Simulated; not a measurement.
ZrIr from its elements: all-electron against pseudopotential results

```
CELL_PARAMETERS angstrom
3.30472 0.00000 0.00000
0.00000 3.30472 0.00000
0.00000 0.00000 3.30472
ATOMIC_POSITIONS crystal
Zr 0.50000 0.50000 0.50000
Ir 0.00000 0.00000 0.00000
```

The cell comes from a relaxation on PAW files under the same functional, begun from a database entry that needn't be the ground state.

All numbers are PBE results (scalar-relativistic) from the program, with a Γ-centred 12×12×12 k mesh, Fermi–Dirac smearing of 0.05 eV, no spin polarisation. Methods: LAPW: all electrons, basis error target 0.5 meV/atom; PAW: frozen-core files, cutoff 420 eV; norm-conserving: pseudopotentials, cutoff 925 eV.

The elements are taken as Ir fcc, Zr hcp, each relaxed on PAW files under the same functional and computed by the same method as the compound; zero-point and thermal terms are left out.

Spin–orbit coupling is left out, which matters for the heavy atoms. The norm-conserving files are those that the library serves for this functional.

(1) What is the formation energy by LAPW, and how far do the other methods lie from it?

(2) Give the LAPW value for one formula unit in kJ/mol.

## Answers

(1) -0.781 eV/atom; PAW 0.0 meV/atom; norm-conserving -0.4 meV/atom. The compound is bound against these elements; other compounds of the system weren't compared.

(2) -0.781 eV/atom × 2 atoms × 96.485 kJ/(mol·eV) = -150.7 kJ/mol, at zero temperature and without zero-point motion.

Cost: 3 timed runs behind this (inputs of 2 atoms) took 2.1 to 15 s of wall time each, on one thread of AMD EPYC 9R45 (Zen 5). Launch command: `dft run input.yaml --threads 1 --pin off --max-ram 2048MiB --backend cpu --events-out ev --progress --plain --runs-dir out`. The hosts were shared, so the times are rough. The program was a development build.
